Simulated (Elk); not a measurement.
**A metal with nuclear charge 19.00 (K)**

Elk 11.2.3 (with local patches), all-electron APW+lo, PBE, scalar-relativistic bands, R·Kmax = 7.5, lmax = 8, energies extrapolated to zero smearing, Fermi–Dirac smearing of 0.054 eV, spheres of 2.60 bohr, meshes bcc 11×11×11, fcc 11×11×11, hcp 10×10×6; all structures at 64.89 Å³/atom, hcp at c/a = 1.62. For eight real non-magnetic metals such differences agreed with a second LAPW code within 2 meV/atom on the same meshes, but the meshes themselves leave up to 10 meV/atom. N(EF) comes from the interpolated density of states. The volume was set, not relaxed.

(1) Which structure is lowest at this volume?

Answers

(1) bcc, 1 meV/atom below hcp, too close to call on these meshes:

| structure | E − E(bcc, no spin) (meV/atom) | N(EF), interpolated DOS (states/eV/atom) |
| --- | --- | --- |
| bcc | 0.0 | 0.80 |
| fcc | 3.2 | 0.80 |
| hcp | 1.3 | 0.78 |

Timing: 3 timed runs behind this took 8.6 to 31 s of wall time each, on one thread of Arm Neoverse V2. Launch command: `OMP_NUM_THREADS=1 elk`. The hosts were shared with other jobs.
